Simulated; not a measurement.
# Forms of Li₃B₂: one energy to predict

Method: DFT PBE, scalar-relativistic, plane waves, PAW. All cells share a 420 eV cutoff and Γ-centred k meshes spaced at most about 0.3 Å⁻¹ (about 0.25 or finer for metals, 2π included). No spin polarisation.

These are static total energies at zero pressure. Rows are sorted by volume; energies count from the lowest form computed. Coordination counts B atoms around Li (those within 1.25 times the shortest such distance or 1.15 times the sum of covalent radii; a plus sign parts nearer from farther groups; the shortest distance is added where it is long for a bond; a slash parts the counts of unlike sites). The table shows 5 of 7 forms computed.

```
row    form    source  atoms       coordination  V (Å³/atom)  gap on mesh (eV)  ΔE (meV/atom)
  1  I4/mmm  invented      5             Li 4/8          9.2                 0            583
  2    R-3m  invented      5             Li 3/6          9.6                 0            853
  3    Cmmm  invented      5  Li 4/4 from 2.6 Å         12.4                 0              0
  4   P-3m1  invented      5             Li 1/6         13.0                 0              ?
  5  P6/mmm  invented      5  Li 2+4 from 2.5 Å         13.5                 0            265
```

The cell of row 4:

```cif
data_structure
_symmetry_space_group_name_H-M 'P-3m1'
_symmetry_Int_Tables_number 164
_cell_length_a 3.3072
_cell_length_b 3.3072
_cell_length_c 6.8838
_cell_angle_alpha 90.000
_cell_angle_beta 90.000
_cell_angle_gamma 120.000
_cell_volume 65.21
loop_
_atom_site_label
_atom_site_type_symbol
_atom_site_symmetry_multiplicity
_atom_site_Wyckoff_symbol
_atom_site_fract_x
_atom_site_fract_y
_atom_site_fract_z
_atom_site_occupancy
Li1 Li 2 d 0.33333 0.66667 0.69103 1
Li2 Li 1 a 0.00000 0.00000 0.00000 1
B1 B 2 d 0.33333 0.66667 0.01153 1
```

Q: How far above the lowest form does the open row lie?

A: 248 meV/atom, which puts it above row 3 and below row 5. Counting B atoms around Li, row 4 has Li 1/6 and the lowest form (row 3) has Li 4/4 from 2.6 Å. Row 4 holds B–B nets (shortest 1.92 Å); the lowest form (row 3) holds B–B chains (shortest 1.57 Å).

An observed structure of this formula, if there is one, may be missing.

The k mesh leaves some 4 meV/atom of noise in the energy of each metallic cell. Cells relaxed within their symmetry can be saddle points. Some candidate types were left out of the draw beforehand, so a known form may be missing.
